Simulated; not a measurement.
Formation energy of SrCo₂P₂ in the ThCr2Si2-type structure

The computed numbers are results of r²SCAN, scalar-relativistic (collinear spin) in a plane-wave PAW code at 500 eV, Γ-centred 10×10×10 mesh, 0.05 eV Gaussian smearing; PAW files: the program's generated set soft_2.

The start was a prototype's sites filled with these elements; the Crystallography Open Database holds the compound in this structure.

It takes space group I4/mmm (No. 139, tetragonal). The conventional cell has a = 3.786 Å, b = 3.786 Å, c = 11.477 Å, α = 90.00°, β = 90.00°, γ = 90.00°. Sr (site symmetry 4/mmm) has 8 P at 3.21 Å and 8 Co at 3.44 Å as nearest neighbours. Co (site symmetry -4m2) has 4 P at 2.19 Å as nearest neighbours. P (site symmetry 4mm) has 4 Co at 2.19 Å as nearest neighbours. (Neighbours are counted to 15 % beyond the shortest distance.)

The elements were computed in their standard states with the same datasets, cutoff and functional. The compound's run is ferromagnetic, with site spin moments Co 0.55 μB. Total energies depend on the potentials used, so only differences within one code and one set of settings carry meaning.

Energy of the relaxed cell (5 atoms, smearing extrapolated to zero): -15340.789 eV. Elements, in eV/atom: Sr -3555.110, Co -5131.527, P -759.165.

Task: What is the formation energy?

Result: [-15340.789 − (1 × -3555.110 + 2 × -5131.527 + 2 × -759.165)] / 5 = -0.86 eV/atom, or -83 kJ per mole of atoms.

The value is for 0 K, without zero-point energy. A negative value shows stability against the elements alone, not against other compounds or structures.

The run wasn't fully tested for a lower electronic state. Site moments are of spin, integrated over atomic spheres.

Run time: the run behind this (5 atoms in its input, 3 SCF iterations) took 2 min on 4 threads of Arm Neoverse V1, with a peak memory of 1.5 GiB. Command: `dft run input.yaml --threads 4 --pin off --max-ram 7168MiB --backend cpu --events-out ev --progress --plain --runs-dir out`. The host was shared, and the program was a development build.
